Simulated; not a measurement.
All numbers below come from DFT PBE, scalar-relativistic, plane waves, PAW. All cells share a 420 eV cutoff and Γ-centred k meshes spaced about 0.3 Å⁻¹ or finer (0.25 for metals, 2π included). No spin polarisation.

This relaxed SnPbO₂ cell comes from a structure search over trial cells.

```xyz
8
Lattice="5.5894 0.0000 0.0000 0.0000 5.5872 0.0000 0.0000 0.0000 5.3980" Properties=species:S:1:pos:R:3 pbc="T T T"
Sn    4.1920    0.0000    4.2965
Sn    1.3973    0.0000    1.1015
Pb    4.1920    2.7936    1.2552
Pb    1.3973    2.7936    4.1428
O     2.7947    1.3476    0.0000
O     0.0000    1.3476    0.0000
O     0.0000    4.2396    0.0000
O     2.7947    4.2396    0.0000
```

**Question.** Is it a true minimum?

**Answer.** As far as tested, yes. The phonons at Γ show no imaginary mode. After random moves of the atoms it relaxes back. Other q points weren't tested. The optical modes at Γ run from 53 to 479 cm⁻¹ without the long-range field that lifts LO modes in polar insulators. Sn has 4 O at 2.23 Å; Pb is surrounded by 4 O at 2.37 Å; O has 2 Sn at 2.23 Å, 2 Pb at 2.37 Å and 4 O at 2.70–2.89 Å.

Weakly bound directions are ill-defined at this level, which has no dispersion term. These runs have no spin–orbit coupling, which can matter for Pb.

Wall time of the runs, where recorded: PBE cell relaxation (8 atoms), 5.2 min on one thread; PBE phonon run, 11 min on 3 threads. They ran on Arm Neoverse V2. The times give a sense of scale, and aren't a controlled comparison. The hosts were shared with other jobs. The program was a development build.
